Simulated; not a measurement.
CdTe built on the wurtzite prototype, relaxed with r2SCAN, was run in a PAW code under altered settings. All numbers are computed, without spin polarisation but where a row says otherwise.

```
Cd Te
1.0
     4.63411    0.00000    0.00000
    -2.31705    4.01326    0.00000
     0.00000    0.00000    7.59631
Cd Te
2 2
Direct
  0.33333 0.66667 0.00027
  0.66667 0.33333 0.50027
  0.33333 0.66667 0.37473
  0.66667 0.33333 0.87473
```

The base run's other keys:
```yaml
kpoints:
  mp_grid: { grid: [6, 6, 2] }
hamiltonian:
  xc: pbe
scf:
  occupations: { method: fixed }
  n_extra_bands: 5
```

It takes 7 iterations with 2779 plane waves at 420 eV and 14 k points, and leaves a mean stress of +0.96 GPa. The gap over this mesh is 0.697 eV. It ran on 4 threads of Arm Neoverse N1, with other jobs on the host.

Outcomes, with energy and stress as changes against the base:

| setting | outcome | ΔF (meV/atom) | Δ mean stress (GPa) | gap on the mesh (eV) | iterations | wall time |
| --- | --- | --- | --- | --- | --- | --- |
| scf.n_extra_bands: 0 | converged | 0.0 | 0.00 | 0.697 | 7 | 3.4 s |
| scf.occupations: methfessel_paxton 0.05 | converged | 0.0 | 0.00 | 0.697 | 7 | 3.8 s |
| hamiltonian.xc: lda | converged | – | -3.73 | 0.438 | 7 | 3.5 s |
| scf.mixing.preconditioner: kerker | converged | 0.0 | 0.00 | 0.697 | 8 | 3.9 s |
| scf.eigensolver.kind: dense | refused | – | – | – | – | 0.27 s |
| scf.n_extra_bands: 1 | converged | 0.0 | 0.00 | 0.697 | 7 | 3.5 s |
| scf.occupations: methfessel_paxton 0.5 | converged | +2.4 | -0.04 | 0.698 | 7 | 3.5 s |
| scf.occupations: fermi_dirac 0.05 | converged | 0.0 | 0.00 | 0.697 | 7 | 3.5 s |
| basis.ecutwfc: 600 | converged | -1.6 | 0.00 | 0.698 | 7 | 5 s |
| basis.ecutwfc: 350 | converged, warned | +3.2 | 0.00 | 0.697 | 7 | 2.9 s |
| scf.mixing.preconditioner: none | converged | 0.0 | 0.00 | 0.697 | 6 | 3.8 s |
| kpoints.mp_grid.grid: [8, 8, 1] | converged | -41 | -0.19 | 0.713 | 7 | 2.9 s |
| scf.n_extra_bands: 24 | converged | 0.0 | 0.00 | 0.697 | 6 | 5.2 s |
| magnetization.initial_magnetization: 0.5 | refused | – | – | – | – | 0.08 s |
| scf.mixing.beta: 1.9 | refused | – | – | – | – | 0.04 s |

A dash marks a value that wasn't obtained or can't be compared. Stress is positive in compression. The base took 5 s.

- hamiltonian.xc: lda. The mean stress moves by -3.73 GPa and the gap on the mesh by -0.259 eV (to 0.438). It's another functional on the same cell, so totals aren't comparable.
- scf.eigensolver.kind: dense. The program doesn't start. Error: memory limit exceeded: the `scf loop` phase needs 4.53 GiB against the run's memory maximum of 3.60 GiB; largest carriers: dense eigenproblem work in flight 2.37 GiB, dense eigenproblem matrices 1.60 GiB, unmodelled-tail allowance 0.36 GiB, projector tables 0.07 GiB, ion tables 0.04 GiB […]
- scf.occupations: methfessel_paxton 0.5. The free energy moves by +2.4 meV an atom, the mean stress by -0.04 GPa and the gap on the mesh by +0.001 eV (to 0.698). The term −TS is +6.9 meV an atom, of a sign that arises since this scheme's broadening is partly negative. The width begins to be felt.
- basis.ecutwfc: 350. 2093 plane waves in place of 2779. The free energy moves by +3.2 meV an atom, the mean stress by 0.00 GPa and the gap on the mesh by 0.000 eV (to 0.697). The basis is too small: these are errors of the cutoff. Warned: cutoff below recommended.
- kpoints.mp_grid.grid: [8, 8, 1]. The free energy moves by -41 meV an atom, the mean stress by -0.19 GPa (single components by up to 2.5) and the gap on the mesh by +0.015 eV (to 0.713). The mesh is too coarse.
- magnetization.initial_magnetization: 0.5. It is rejected at once. Error: inconsistent input (scf.occupations.method, magnetization): a σ = 0 step fill (method: fixed, or a smearing width below the step floor) with no hard lock on the total moment puts the same N_el/2 bands in each spin channel, which gives a total moment of zero, but the starting moments sum to +0.5000 μB […]
- scf.mixing.beta: 1.9. The input is refused before any iteration. Error: invalid value for `scf.mixing.beta`: must be finite and in (0, 1]; got 1.9

Within 1 meV an atom, 0.1 GPa and 0.005 eV of the base stay: scf.n_extra_bands: 0; scf.occupations: methfessel_paxton 0.05; scf.mixing.preconditioner: kerker; scf.n_extra_bands: 1; scf.occupations: fermi_dirac 0.05; scf.mixing.preconditioner: none; scf.n_extra_bands: 24.

No spin-orbit coupling is included; it can move band edges with weight on the heavy atoms by tenths of an eV.
